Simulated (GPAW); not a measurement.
# TePt (F-43m) in GPAW: convergence with plane-wave cutoff (eV)

Aim: find how far plane-wave cutoff (eV) must go before the results for TePt settle, at PBE. This setting moves, with any that are tied to it; all else stays.

Program: GPAW 26.7.0. These are calculated values, not measurements. Logs are shortened: lines on timing, memory, paths and dates and some standing lists are left out, and cuts for length are marked. The log counts tension as positive stress, the text compression.

## 1. The structure

The structure is cubic, space group F-43m (No. 216). Conventional cell: a = 5.746 Å, b = 5.746 Å, c = 5.746 Å, α = 90.00°, β = 90.00°, γ = 90.00°. Around Te (site symmetry -43m) lie 4 Pt at 2.49 Å. Around Pt (site symmetry -43m) lie 4 Te at 2.49 Å.

The cell was built by a generator and needn't be a form met in nature.

## 2. With plane-wave cutoff (eV) 200

Input file run.py:

```python
from ase.dft.bandgap import bandgap
from ase.io import read, write
from ase.units import GPa
from gpaw import GPAW, PW

atoms = read('POSCAR')

calc = GPAW(mode=PW(200),
            xc='PBE',
            kpts={'size': (8, 8, 8), 'gamma': True},
            occupations={'name': 'fermi-dirac', 'width': 0.05},
            nbands=22,
            convergence={'density': 1e-05, 'energy': 1e-05},
            maxiter=100,
            txt='gpaw.txt')
atoms.calc = calc
energy = atoms.get_potential_energy()
forces = atoms.get_forces()
stress = atoms.get_stress()
calc.write('gs.gpw')
write('result.traj', atoms)
print(f'Energy: {energy:.6f} eV')
print('Forces (eV/A):')
print(forces.round(4))
print('Stress (GPa):', (stress / GPa).round(3))
print('Fermi level:', round(calc.get_fermi_level(), 4), 'eV')
print(f'Gap: {bandgap(calc)[0]:.4f} eV, direct: {bandgap(calc, direct=True)[0]:.4f} eV')
```

Input file POSCAR:

```
TePt
1.0
    0.0000000000      2.8730281600      2.8730281600
    2.8730281600      0.0000000000      2.8730281600
    2.8730281600      2.8730281600      0.0000000000
Te Pt
1 1
Direct
    0.7500000000      0.7500000000      0.7500000000
    0.0000000000      0.0000000000      0.0000000000
```

Potentials or basis: GPAW PAW data sets (gpaw-data 1.2.1), pw.

Launch:

```bash
$ OMP_NUM_THREADS=1 python run.py
```

It took 6.9 s on 1 thread of Arm Neoverse V1, shared host; peak memory 0.12 GiB.

Results:

```yaml
Free_energy: -8.4011 eV
Pressure: 14.8 GPa
Band_gap_on_the_k_mesh: none (metal or under the smearing width)
```

## 3. With plane-wave cutoff (eV) 250

run.py: that of step 2 with these lines changed.

```diff
@@ -7,3 +7,3 @@
 
-calc = GPAW(mode=PW(200),
+calc = GPAW(mode=PW(250),
             xc='PBE',
```

POSCAR is that of step 2.

Potentials or basis: GPAW PAW data sets (gpaw-data 1.2.1), pw.

Launch:

```bash
$ OMP_NUM_THREADS=1 python run.py
```

It took 7.6 s on 1 thread of Arm Neoverse V1, shared host; peak memory 0.13 GiB.

What came out:

```
Free energy            : -8.7749 eV
Pressure               : 12.3 GPa
Band gap on the k mesh : none (metal or under the smearing width)
```

## 4. With plane-wave cutoff (eV) 300

run.py: that of step 3 with these lines changed.

```diff
@@ -7,3 +7,3 @@
 
-calc = GPAW(mode=PW(250),
+calc = GPAW(mode=PW(300),
             xc='PBE',
```

POSCAR is that of step 3.

Launch:

```bash
$ OMP_NUM_THREADS=1 python run.py
```

It took 12 s on 1 thread of Arm Neoverse V1, shared host; peak memory 0.13 GiB.

Results:

```
Free energy            : -9.1647 eV
Pressure               : 12.9 GPa
Band gap on the k mesh : none (metal or under the smearing width)
```

## 5. With plane-wave cutoff (eV) 350

run.py: that of step 4 with these lines changed.

```diff
@@ -7,3 +7,3 @@
 
-calc = GPAW(mode=PW(300),
+calc = GPAW(mode=PW(350),
             xc='PBE',
```

POSCAR is that of step 4.

Launch:

```bash
$ OMP_NUM_THREADS=1 python run.py
```

Wall time 13 s (1 thread of Arm Neoverse V1, shared host); peak memory 0.14 GiB.

Results:

```
Free energy            : -9.3998 eV
Pressure               : 14.8 GPa
Band gap on the k mesh : none (metal or under the smearing width)
```

## 6. With plane-wave cutoff (eV) 400

run.py: that of step 5 with these lines changed.

```diff
@@ -7,3 +7,3 @@
 
-calc = GPAW(mode=PW(350),
+calc = GPAW(mode=PW(400),
             xc='PBE',
```

POSCAR is that of step 5.

Potentials or basis: GPAW PAW data sets (gpaw-data 1.2.1), pw.

Launch:

```bash
$ OMP_NUM_THREADS=1 python run.py
```

Wall time 12 s (1 thread of Arm Neoverse V1, shared host); peak memory 0.14 GiB.

Results:

```yaml
Free_energy: -9.4913 eV
Pressure: 16.2 GPa
Band_gap_on_the_k_mesh: none (metal or under the smearing width)
```

## 7. With plane-wave cutoff (eV) 500

run.py: that of step 6 with these lines changed.

```diff
@@ -7,3 +7,3 @@
 
-calc = GPAW(mode=PW(400),
+calc = GPAW(mode=PW(500),
             xc='PBE',
```

POSCAR is that of step 6.

Launch:

```bash
$ OMP_NUM_THREADS=1 python run.py
```

Wall time 20 s (1 thread of Arm Neoverse V1, shared host); peak memory 0.15 GiB.

The run converged. Its results:

```
Free energy            : -9.5328 eV
Pressure               : 17.0 GPa
Band gap on the k mesh : none (metal or under the smearing width)
```

## 8. With plane-wave cutoff (eV) 600

run.py: that of step 7 with these lines changed.

```diff
@@ -7,3 +7,3 @@
 
-calc = GPAW(mode=PW(500),
+calc = GPAW(mode=PW(600),
             xc='PBE',
```

POSCAR is that of step 7.

Launch:

```bash
$ OMP_NUM_THREADS=1 python run.py
```

Run time: 24 s. Hardware: 1 thread of Arm Neoverse V1, shared host; peak memory 0.16 GiB.

The run converged. Its results:

```
Free energy            : -9.5367 eV
Pressure               : 17.1 GPa
Band gap on the k mesh : none (metal or under the smearing width)
```

## 9. With plane-wave cutoff (eV) 800

run.py: that of step 8 with these lines changed.

```diff
@@ -7,3 +7,3 @@
 
-calc = GPAW(mode=PW(600),
+calc = GPAW(mode=PW(800),
             xc='PBE',
```

POSCAR is that of step 8.

Potentials or basis: GPAW PAW data sets (gpaw-data 1.2.1), pw.

Launch:

```bash
$ OMP_NUM_THREADS=1 python run.py
```

Run time: 35 s. Hardware: 1 thread of Arm Neoverse V1, shared host; peak memory 0.19 GiB.

Results (log left out):

- Free energy: -9.5375 eV
- Pressure: 17.1 GPa
- Band gap on the k mesh: none (metal or under the smearing width)

## 10. With plane-wave cutoff (eV) 1000

run.py: that of step 9 with these lines changed.

```diff
@@ -7,3 +7,3 @@
 
-calc = GPAW(mode=PW(800),
+calc = GPAW(mode=PW(1000),
             xc='PBE',
```

POSCAR is that of step 9.

Potentials or basis: GPAW PAW data sets (gpaw-data 1.2.1), pw.

Launch:

```bash
$ OMP_NUM_THREADS=1 python run.py
```

gpaw.txt:

```text
__  _  _
 | _ |_)|_||  |
 |__||  | ||/\| - 26.7.0

Input parameters:
  mode=PW(ecut=1000.0),
  convergence={'density': 1e-05, 'energy': 1e-05},
  kpts=MonkhorstPack(size=(8, 8, 8), gamma=True),
  maxiter=100,
  nbands=22,
  occupations=Occupations(name='fermi-dirac', width=0.05),
  xc=XC(name='PBE')

Diagonalizing LCAO Hamiltonian
Converting LCAO to pw mode

                    Te

       Pt

Atoms  # Å, Bohr magnetons
|   | symbol |        x |        y |        z |    initial magnetic moments |
|---|--------|----------|----------|----------|-----------------------------|
| 0 |     Te | 4.309542 | 4.309542 | 4.309542 | ( 0.0000,  0.0000,  0.0000) |
| 1 |     Pt | 0.000000 | 0.000000 | 0.000000 | ( 0.0000,  0.0000,  0.0000) |

Unit cell  # Å
| periodic |        x |        y |        z |  lengths |    angles |
|----------|----------|----------|----------|----------|-----------|
|      yes | 0.000000 | 2.873028 | 2.873028 | 4.063075 | 60.000000 |
|      yes | 2.873028 | 0.000000 | 2.873028 | 4.063075 | 60.000000 |
|      yes | 2.873028 | 2.873028 | 0.000000 | 4.063075 | 60.000000 |

Number of symmetries: 24
Symmetry operations  # r_c * U_cc + t_c -> r_c
|    | kind |            matrix            |
|----|------|------------------------------|
|  0 |  E   |  1, 0, 0,  0, 1, 0,  0, 0, 1 |
|  1 |  σ   |  1, 0, 0,  0, 0, 1,  0, 1, 0 |
|  2 |  σ   |  1, 0,-1,  0, 1,-1,  0, 0,-1 |
|  3 |  C3  |  1, 0,-1,  0, 0,-1,  0, 1,-1 |
|  4 |  C3  |  1,-1, 0,  0,-1, 1,  0,-1, 0 |
|  5 |  σ   |  1,-1, 0,  0,-1, 0,  0,-1, 1 |
|  6 |  σ   |  0, 1, 0,  1, 0, 0,  0, 0, 1 |
|  7 |  C3  |  0, 1, 0,  0, 0, 1,  1, 0, 0 |
|  8 |  C2  |  0, 1,-1,  1, 0,-1,  0, 0,-1 |
|  9 |  S4  |  0, 1,-1,  0, 0,-1,  1, 0,-1 |
| 10 |  C3  |  0, 0, 1,  1, 0, 0,  0, 1, 0 |
| 11 |  σ   |  0, 0, 1,  0, 1, 0,  1, 0, 0 |
| 12 |  S4  |  0, 0,-1,  1, 0,-1,  0, 1,-1 |
| 13 |  C3  |  0, 0,-1,  0, 1,-1,  1, 0,-1 |
| 14 |  S4  |  0,-1, 1,  1,-1, 0,  0,-1, 0 |
| 15 |  C2  |  0,-1, 1,  0,-1, 0,  1,-1, 0 |
| 16 |  C3  |  0,-1, 0,  1,-1, 0,  0,-1, 1 |
| 17 |  S4  |  0,-1, 0,  0,-1, 1,  1,-1, 0 |
| 18 |  S4  | -1, 1, 0, -1, 0, 1, -1, 0, 0 |
| 19 |  C3  | -1, 1, 0, -1, 0, 0, -1, 0, 1 |
[... 114 lines left out ...]
  Good broyden scale: 1.0
  Trust region scale: 1.0
  Backstep threshold: 4.0
  History deletion threshold: 6.0
  Fourier metric: weight=20.0, sigma=0.015

occupation numbers:
  Fermi-Dirac:
    width: 0.0500  # eV

poisson solver:
  ecut: 8000.0  # eV

xc functional:
  name: PBE with 2 nearest neighbor stencil

convergence criteria:
- Maximum integral of absolute [dens]ity change: 1e-05 electrons / valence electron
- Maximum [total energy] change in last 3 cyles: 1e-05 eV / valence electron
- Maximum integral of absolute [eigenst]ate change: 4e-08 eV^2 / valence electron
maximum number of iterations: 100

SCF iterations
|iter     | |      energy | eigst |  dens |
|---------|-|-------------|-------|-------|
|iter:   1| |   -9.784756 | +0.34 |       |
|iter:   2| |   -9.737258 | -2.00 | -1.23 |
|iter:   3| |   -9.539588 | -2.23 | -1.26 |
|iter:   4| |   -9.532673 | -3.18 | -1.82 |
|iter:   5| |   -9.530804 | -3.66 | -2.20 |
|iter:   6| |   -9.530966 | -4.56 | -2.80 |
|iter:   7| |   -9.530995c| -5.70 | -3.39 |
|iter:   8| |   -9.530995c| -7.08 | -4.21 |
|iter:   9| |   -9.530995c| -7.89c| -4.71 |
|iter:  10| |   -9.530995c| -8.90c| -5.71c|

Converged in 10 steps
Energy contributions relative to reference atoms: (reference = -685166.046201)

Energy contributions:
  Kinetic:          24.362706
  Coulomb:         -22.115594
  Zero:             -0.598790
  External:          0.000000
  Xc:              -11.172827
  Entropy:          -0.012979
  Spinorbit:         0.000000
  ----------------------------
  Free energy:      -9.537484
  Extrapolated:     -9.530995

dipole moment: (-14.120324, -14.120324, -14.120324)  # |e|*Ang

Fermi level: 8.136
Eigenvalues  # (at kpt = [0.000, 0.000, 0.000])
| band index |      eig [eV] | occ [0-2] |
|------------|---------------|-----------|
|          0 |       -44.852 |     2.000 |
|          1 |       -44.852 |     2.000 |
|          2 |       -44.852 |     2.000 |
|          3 |        -5.596 |     2.000 |
|          4 |         2.397 |     2.000 |
|          5 |         2.397 |     2.000 |
[... 9 lines left out ...]
|         15 |        14.006 |     0.000 |
|         16 |        16.980 |     0.000 |
|        ... |               |           |
|         21 |        21.036 |     0.000 |

No gap
No difference between direct/indirect transitions

Forces  # eV/Ang
|        x |        y |        z |
|----------|----------|----------|
| -0.00000 | -0.00000 |  0.00000 |  # Te   0
|  0.00000 |  0.00000 | -0.00000 |  # Pt   1

Stress tensor  # eV/Ang^3
|         x |         y |         z |
|-----------|-----------|-----------|
| -0.107019 |  0.000000 |  0.000000 |
|  0.000000 | -0.107019 |  0.000000 |
|  0.000000 |  0.000000 | -0.107019 |

# Writing to gs.gpw (mode='')
```

Run time: 47 s. Hardware: 1 thread of Arm Neoverse V1, shared host; peak memory 0.22 GiB.

Results:

```yaml
Free_energy: -9.5375 eV
Pressure: 17.1 GPa
Band_gap_on_the_k_mesh: none (metal or under the smearing width)
```

## 11. The series at a glance

| plane-wave cutoff (eV) | energy less the tightest run, at zero smearing (meV/atom) | pressure (GPa) | SCF cycles | CPU time (s) | peak memory (GiB) |
| --- | --- | --- | --- | --- | --- |
| 200 | 568.24 | 14.82 | 10 | 6.9 | 0.12 |
| 250 | 381.32 | 12.31 | 10 | 7.6 | 0.13 |
| 300 | 186.41 | 12.90 | 10 | 12 | 0.13 |
| 350 | 68.85 | 14.84 | 10 | 13 | 0.14 |
| 400 | 23.10 | 16.19 | 10 | 12 | 0.14 |
| 500 | 2.35 | 17.04 | 10 | 20 | 0.15 |
| 600 | 0.38 | 17.13 | 10 | 24 | 0.16 |
| 800 | 0.01 | 17.15 | 10 | 34 | 0.19 |
| 1000 | 0.00 | 17.15 | 10 | 47 | 0.22 |

Against the tightest run, the energy stays within 1 meV/atom from 600 on; the pressure stays within 0.1 GPa from 600 on. The tightest run that finished is the yardstick and may itself not be fully converged.

Caveats: so large a pressure means that the cell lies far from this level's equilibrium, or that cutoff or potentials fall short.
